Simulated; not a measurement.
Gradients around a point defect in TlCl with Na replacing Tl

Defect: Na replacing Tl, neutral cell, 32 atoms; a supercell of TlCl (CsCl type, Pm-3m) built from a COD entry, with the ions relaxed around the defect (PBE).

Space group Fm-3m (No. 225); a = 15.3360 Å.

```
site  Wyckoff  site symmetry       x       y       z
  Na       4a           m-3m  0.0000  0.0000  0.0000
 Tl2      24d           m.mm  0.0000  0.2500  0.2500
 Tl5       8c           -43m  0.2500  0.2500  0.2500
 Tl8      24e           4m.m  0.2482  0.5000  0.5000
Tl12       4b           m-3m  0.5000  0.5000  0.5000
Cl17      32f            .3m  0.1204  0.1204  0.1204
Cl21      32f            .3m  0.3734  0.3734  0.3734
```

One atom of each set is listed; the run and its k-mesh use a cell of 32 atoms with edges of 10.84, 10.84, 10.84 Å.

All values are calculated (DFT, r2SCAN, plane waves and PAW, scalar-relativistic, 500 eV cutoff, Γ-centred 2×2×2 k-points, Fermi–Dirac smearing 0.01 eV), not measured.

Conventions: |V_zz| ≥ |V_yy| ≥ |V_xx|, η = (V_xx − V_yy)/V_zz, C_Q = eQV_zz/h.

Moments used: Q(23Na) = 104.0 mb; Q(35Cl) = -81.12 mb. A dash for C_Q marks nuclei without such a moment.

Question: What gradients do the nuclei at and around the defect feel?

Answer: The run is not spin-polarised.

```json
{"site": "Na", "atoms alike": "1", "distance (Å)": "0.00", "V_zz (10²¹ V/m²)": "0.00", "η": "–", "C_Q (MHz)": "0"}
{"site": "Cl17", "atoms alike": "8", "distance (Å)": "3.20", "V_zz (10²¹ V/m²)": "-0.22", "η": "0.00", "C_Q (MHz)": "0.426"}
{"site": "Tl8", "atoms alike": "6", "distance (Å)": "3.81", "V_zz (10²¹ V/m²)": "-0.80", "η": "0.00", "C_Q (MHz)": "–"}
{"site": "Tl2", "atoms alike": "6", "distance (Å)": "5.42", "V_zz (10²¹ V/m²)": "-1.26", "η": "0.54", "C_Q (MHz)": "–"}
{"site": "Cl21", "atoms alike": "8", "distance (Å)": "6.35", "V_zz (10²¹ V/m²)": "0.46", "η": "0.00", "C_Q (MHz)": "-0.908"}
{"site": "Tl5", "atoms alike": "2", "distance (Å)": "6.64", "V_zz (10²¹ V/m²)": "0.00", "η": "–", "C_Q (MHz)": "–"}
{"site": "Tl12", "atoms alike": "1", "distance (Å)": "7.67", "V_zz (10²¹ V/m²)": "0.00", "η": "–", "C_Q (MHz)": "–"}
```

In the pure host every site is cubic and has no gradient, so all of these come from the defect and its images.

The impurity has 8 Cl at 3.20 Å.

The defect repeats with the cell of 32 atoms, so it feels its images. Tl2, Cl21, Tl5 and Tl12 lie about as near to a second image as to the first, so V_zz and η there (zeros too) aren't those beside a lone defect. The relaxation keeps the site symmetry m-3m of the start, so the impurity can't leave its site; a start off the site could end lower. Spin–orbit coupling is left out, which by the program's warning shifts gradients at and beside Tl by some per cent, and by up to a factor of two.

The run behind this (32 atoms in its input) needed 71 s on one thread of Intel Xeon Platinum 8488C (Sapphire Rapids). Launch command: `dft run input.yaml --threads 1 --pin off --max-ram 3072MiB --backend cpu --events-out ev --progress --plain --runs-dir out`. The machine was shared, and the program was a development build.
